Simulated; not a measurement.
BIr:

```
B Ir
1.0
     2.73593    0.00000    0.00000
     0.00000    2.73593    0.00000
     0.00000    0.00000    2.73593
B Ir
1 1
Direct
  0.50000 0.50000 0.50000
  0.00000 0.00000 0.00000
```

The cell was built by a generator and needn't be a form met in nature.

- Program: an electronic-structure code
- Task: relaxation of cell and atoms
- Functional: LDA
- Potentials or basis: built-in PAW
- Cutoff: 420 eV (not typed: the program's choice for these potentials)
- k mesh: 10 × 10 × 10
- Occupations: fermi-dirac, width 0.05 eV
- Spin: no spin polarisation
- Hubbard terms: Ir d U = 5 eV

At the start: volume 10.24 Å³/atom.

Task: Where does the relaxation end?

Result: It ends after 5 steps and the volume is 9.86 Å³/atom (-3.8 %); space group Pm-3m (No. 221, to 0.05 Å).

Step by step:
```csv
step,energy change (eV),largest force (eV/Å),volume (Å³)
1,0.0000,0.0000,20.48
2,-0.0213,0.0000,19.26
3,-0.0333,0.0000,19.74
4,-0.0334,0.0000,19.71
5,-0.0328,0.0000,19.71
```

Final structure:
```
B Ir
1.0
     2.70129    0.00000    0.00000
     0.00000    2.70129    0.00000
     0.00000    0.00000    2.70129
B Ir
1 1
Direct
  0.50000 0.50000 0.50000
  0.00000 0.00000 0.00000
```

Caveat: the plane-wave basis is chosen anew once the cell has moved, so the energies of steps on either side of that aren't comparable; U without spin polarisation on a metal has little footing; the PAW data sets come from PBE, with cores solved anew for the run's functional, which leaves a small shift of forces and pressure; the U is typed as a test and isn't derived for this compound.

Timing: the LDA+U cell relaxation behind this (2 atoms in its input) needed 4.5 s of wall time on 2 threads of Arm Neoverse V2, with a peak memory of 0.3 GiB. The command was `dft run input.yaml --threads 2 --pin off --max-ram 5632MiB --backend cpu --events-out ev --progress --plain --runs-dir out`. The host was shared, so the time is rough. The program was a development build.
